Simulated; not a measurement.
An input:

```yaml
crystal:
  lattice:
    - [0.0, 2.2227532329, 2.2227532329]
    - [2.2227532329, 0.0, 2.2227532329]
    - [2.2227532329, 2.2227532329, 0.0]
  atoms:
    - { symbol: Co, position: [0.0, 0.0, 0.0], spin: 1.7 }
    - { symbol: Co, position: [0.5, 0.5, 0.5], spin: -1.7 }
hamiltonian:
  xc: lda
  pseudopotentials:
    kind: paw
    paw:
      Co: "pseudopotentials/Co.paw"
basis:
  ecutwfc: 420
  fft_grid_basis: typed
kpoints:
  mp_grid: { grid: [20, 20, 20], shift: [0, 0, 0] }
magnetization:
  spin_polarized: true
scf:
  occupations: { method: fermi_dirac, width: 0.05 }
```

Terminal output

```
Warning: the record states the generating functional pbe (its physics header spells it `PBE`), which answers neither for hamiltonian.xc's functional nor for the lda family's — results may be inconsistent (PPs are generated against a specific XC)
Engine: dft, x86_64-unknown-linux-gnu
Pseudopotentials: kind: paw
Pseudopotential: Co, paw, valence charge 17, recommended cutoff 420 eV (normal) 
Functional definition: SPW92
  exchange = slater_x
  correlation = pw_c
Crystal: 2 atoms, lattice volume = 21.964 Å³
Basis set: ecut = 420 eV, 411 PW (Γ)
Bands: 23, of which v1, the nominal top of the filled ones, is band 17 counted from 1 (16 counted from 0)
Symmetry: 48 space group operations
Space group: Fm-3m (ITA 225), of the structure as read, at distance tolerance 2.8e-5 Å
Magnetic group: BNS 225.121 (UNI 1623), of the structure as read, at distance tolerance 2.8e-5 Å
k-points: 256 of 8000
Non-local potential: Co, projectors of the file, l = 0: 3, l = 1: 2, l = 2: 3, l = 3: 1
PAW form: soft (Blöchl's): semilocal exchange-correlation on the pseudo side does not see the compensation charge
PAW frozen core: Co, regenerated for the run's functional, and the local potential with it (the file was generated under x = pbe(κ = 0.804, μ = 0.2195149727645171), c = pbe(β = 0.06672455060314922))
PAW one-centre angular grid: Co, 590 points (default); XC on 64 Gauss nodes
Initial density: superposition of atomic densities (chi_scale 0.1, normalization cell)
Starting moments: Σ|m| = 3.4 μB on 2 of 2 sites
Starting magnetic order: antiferromagnet; a translation exchanges its spin sublattices: spin-degenerate at every k-point
Initial wavefunctions: pseudopotential atomic-orbital guess
Functional: x = slater, c = lda
SCF iter   1: F=—  HF=-10122.188497 eV  |F-HF|=—  |Δ(HF+E_count)|=         —  Δρ=1.89e-1 (↑1.89e-1 ↓1.89e-1)  dr2=1.91e0  dr2_m=6.39e0  M=0.000 μB ∫|m|=0.755 μB  β_m=0.30  ethr=3.10e-3  ⟨swp⟩=5.4  Hψ=22717  notcnv=0  defer=2
Mixer restart at iter 1: flushing history
spin=Collinear: Kerker preconditioning applied to the charge; magnetization (m = ρ↑ − ρ↓) channel mixes plain (no charge-response kernel on spin).
SCF iter   2: F=—  HF=-10121.526973 eV  |F-HF|=—  |Δ(HF+E_count)|=   6.62e-1  Δρ=1.37e-1 (↑1.37e-1 ↓1.37e-1)  dr2=4.52e-2  dr2_m=3.75e0  M=0.000 μB ∫|m|=0.599 μB  β_m=0.62  ethr=3.10e-3  ⟨swp⟩=2.8  Hψ=11307  notcnv=0  defer=51
SCF iter   3: F=—  HF=-10123.787367 eV  |F-HF|=—  |Δ(HF+E_count)|=    2.26e0  Δρ=5.61e-2 (↑5.61e-2 ↓5.61e-2)  dr2=3.12e-1  dr2_m=4.29e-1  M=0.000 μB ∫|m|=0.160 μB  β_m=0.62  ethr=1.33e-4  ⟨swp⟩=3.0  Hψ=15176  notcnv=0  defer=52
SCF iter   4: F=—  HF=-10123.571017 eV  |F-HF|=—  |Δ(HF+E_count)|=   2.16e-1  Δρ=1.52e-2 (↑1.52e-2 ↓1.52e-2)  dr2=1.56e-1  dr2_m=5.20e-4  M=0.000 μB ∫|m|=0.019 μB  β_m=0.73  ethr=1.33e-4  ⟨swp⟩=3.0  Hψ=14504  notcnv=0  defer=57
...
spin=Collinear: Kerker preconditioning applied to the charge; magnetization (m = ρ↑ − ρ↓) channel mixes plain (no charge-response kernel on spin).
SCF iter   2: F=-10123.753750 eV  HF=-10123.753750 eV  |F-HF|=2.61e-9  |Δ(HF+E_count)|=   1.66e-9  Δρ=3.15e-6 (↑3.15e-6 ↓2.54e-6)  dr2=3.97e-9  dr2_m=1.08e-10  M=-2.948 μB ∫|m|=3.016 μB  ethr=1.07e-11  ⟨swp⟩=2.7  Hψ=24489  notcnv=0
SCF 3 converged in 2 iterations: F = -10123.753750 eV  dr2 = 3.97e-9
WARN: the starting moments were not kept: 1 of 2 ended reversed and 1 kept their direction, counting a site from 0.1 of the cell's largest site moment. The largest reversed, site 0 (counted from 0, in the order of the report's site_moments_mub), started with +1.7 μB and closes at -1.5e0 μB in its sphere. The starting moments cancel, and the net magnetisation is 3.0e0 μB in size, over 0.1 of its absolute magnetisation of 3.0e0 μB. The SCF closed on another magnetic arrangement than the starting moments describe; that does not show which of the two is lower. This SCF took its magnetisation from a saved state (the deck's checkpoint.read, a session's seed or a resume), or from the single point or search that the run made first, and not from the starting moments. Where the run's atoms have moved since that state, how it is taken is a key of its own (checkpoint.density_extrapolation: follow_atoms, where typed, takes the whole of its magnetisation to them with its atoms, but for some exceptions; the density_extrapolation keyword of a session's seed is the same key). To be rid of a resumed run's state, run its deck in a fresh run directory. To be rid of the state of a single point that the run made first, give starting moments in the input or, where a deck that gives them still makes one, type scf.lower_state_search: off. To try another start, run it without that state.
SCF converged after 2 iterations
Magnetization: -2.9485 μB (15.5258 up, 18.4742 down)
Absolute magnetization: 3.0157 μB (∫|ρ↑−ρ↓|, with the PAW one-centre terms)
Spin contamination: 0.0186 ħ² per cell (⟨S²⟩ above its minimum at these occupations)
Per-site moments (μB) at R_I (Å): [(-1.4591349978020347, 0.9168857085712501), (-1.459157159949721, 0.9168857085712501)]
Free energy (F): -10123.753750 eV
Harris-Foulkes:  -10123.753750 eV  (|F-HF|=2.61e-9)
Internal energy: -10123.730342 eV  (E = F + TS)
E sigma→0 (E₀):  -10123.742046 eV
Entropy (-TS):   -0.023408 eV (-11.704 meV/atom)
Fermi energy:    18.185406 eV
--- Per-component energies (eV) ---
  E_band       = -502.905141
  E_kinetic    = 915.299362
  E_local      = -5909.985057  (includes V_loc(G=0)·N_el)
  E_nonlocal   = 926.667318
  E_hartree    = 2483.212506
  E_xc         = -315.704235
  E_vxc        = -409.864255  (∫ρ·V_xc dr)
  E_paw        = -2911.993214  (= ΣΔE_a)
  E_vpaw       = -991.450629  (= ΣTr[D̂ρ^β])
  E_aug_tail   = 0.000054  (compensation charges beyond the density's cutoff)
  E_ewald      = -5312.063578
  E_core_change = 0.836501  (= ΣΔE_core)
  E_smearing   = -0.023408  (= −TS)
  E_closure    = 0.000000  (closes the sum)
  Σ components = -10123.753750   (vs F -10123.753750, Δ=0.00e0)
--- Band table (eV; the first three rows and the last of 512) ---
  k-point 0 ↑: bands = ["-75.3844", "-75.1481", "-39.2265", "-39.2265", "-39.2265", "-38.7925", "-38.7925", "-38.7925", "9.3472", "14.4850", "14.4850", "14.9433", "14.9433", "14.9433", "19.4404", "19.4404", "19.4404", "20.4051", "20.4051", "31.7056", "31.7056", "31.7056", "31.7257"]
  k-point 1 ↑: bands = ["-75.3830", "-75.1495", "-39.2245", "-39.2240", "-39.2240", "-38.7959", "-38.7953", "-38.7953", "9.4102", "14.5082", "14.5082", "14.9354", "14.9732", "14.9732", "19.4147", "19.4212", "19.4212", "20.3471", "20.3471", "31.1484", "31.7041", "31.7041", "31.7910"]
  k-point 2 ↑: bands = ["-75.3785", "-75.1537", "-39.2183", "-39.2165", "-39.2165", "-38.8060", "-38.8037", "-38.8037", "9.5978", "14.5779", "14.5779", "14.9130", "15.0618", "15.0618", "19.3402", "19.3634", "19.3634", "20.1783", "20.1783", "29.8690", "31.7032", "31.7032", "31.9880"]
  k-point 255 ↓: bands = ["-76.9666", "-76.9666", "-40.9659", "-40.9659", "-40.6706", "-40.6706", "-40.3838", "-40.3838", "13.5758", "13.5758", "14.1448", "14.1448", "15.8743", "15.8743", "16.4204", "16.4204", "17.1908", "17.1908", "20.2742", "20.2742", "23.0815", "23.0815", "35.8866"]
```

Launched by

```sh
dft run input.yaml --threads 2 --pin off --max-ram 5120MiB --backend cpu --events-out ev --progress --plain --runs-dir out
```

On 2 threads of Intel(R) Xeon(R) Platinum 8488C (Sapphire Rapids) (shared host) this took about 58 s of wall time and 110 s of CPU time.
